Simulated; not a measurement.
Structure: Al3BO6 on the sites of β-Ga2O3 (relaxed group Cm), at its r2SCAN minimum. Space group Cm (No. 8), monoclinic; conventional cell a = 11.696 Å, b = 2.797 Å, c = 5.300 Å, β = 102.1°, 8.48 Å³ an atom. Around Al lie 6 O at 1.79–2.04 Å; around Al lie 6 O at 1.79–2.01 Å; around Al lie 4 O at 1.70–1.75 Å; around B lie 4 O at 1.47–1.63 Å; around O lie 2 B at 1.63 Å and 1 Al at 2.01 Å; around O lie 3 Al at 1.70–1.79 Å; around O lie 4 Al at 1.75–1.94 Å; around O lie 1 B at 1.53 Å and 3 Al at 2.01–2.04 Å (further sites aren't listed).

4 runs of the program on this cell differ in the functional (and in the settings that go with it). Levels are in eV from each run's valence top; v1 is the last filled band, c1 the first empty one.

Run A, mean stress -1.1 GPa (compression positive):
```
point     v2     v1    c1     c2
    Γ  -0.55  -0.01  7.05   8.44
    C  -1.17  -0.04  8.91  10.03
   Y₂  -0.93  -0.09  7.82   8.59
   M₂  -1.06  -0.17  8.16   9.12
    D  -1.30  -0.81  9.94  10.71
    A  -0.71  -0.51  8.23   8.91
```

Run B, mean stress +6.9 GPa (compression positive):
```
point     v2     v1    c1    c2
    Γ  -0.66  -0.02  5.09  6.38
    C  -1.21  -0.01  6.95  8.01
   Y₂  -0.97  -0.09  5.83  6.59
   M₂  -1.11  -0.20  6.13  7.11
    D  -1.32  -0.75  7.93  8.63
    A  -0.77  -0.54  6.18  6.90
```

Run C, mean stress -1.1 GPa (compression positive):
```
point     v2     v1     c1     c2
    Γ  -0.55  -0.01   7.81   9.22
    C  -1.17  -0.04   9.69  10.81
   Y₂  -0.93  -0.09   8.59   9.37
   M₂  -1.05  -0.17   8.94   9.89
    D  -1.31  -0.82  10.71  11.49
    A  -0.71  -0.52   9.01   9.69
```

Run D, mean stress 0.0 GPa (compression positive):
```
point     v2     v1    c1    c2
    Γ  -0.65  -0.02  5.91  7.27
    C  -1.21  -0.02  7.83  8.91
   Y₂  -0.97  -0.09  6.67  7.44
   M₂  -1.12  -0.19  6.96  7.98
    D  -1.33  -0.76  8.78  9.59
    A  -0.77  -0.52  7.01  7.77
```

Problem. Match the runs to PBE, r2SCAN, HSE06, PBE0.

Solution. A is HSE06, B is PBE, C is PBE0, D is r2SCAN. In order of the gap: PBE 5.09, r2SCAN 5.91, HSE06 7.05, PBE0 7.81 eV. The stress vanishes for r2SCAN, which relaxed the cell.

Simulation only: spin-unpolarised, and no claim that this is the phase found in nature.

The stress of a hybrid is loosely converged in these runs.

The meshes of the hybrids are coarse, so their gaps aren't converged to the digits shown.

Wall-clock times with 10 atoms in the input: PBE band structure, 18 s; r2SCAN single point, 35 s; r2SCAN relaxation, 77 s; PBE relaxation, 92 s; HSE06 single point, 3.4 min; PBE0 single point, 3.4 min. They ran on 4 threads of Arm Neoverse V1. Launch command: `dft run input.yaml --threads 4 --pin off --max-ram 6451MiB --backend cpu --events-out ev --progress --plain --runs-dir out`. This isn't a like-for-like benchmark. The hosts were shared, so the times are rough. The program was a development build.
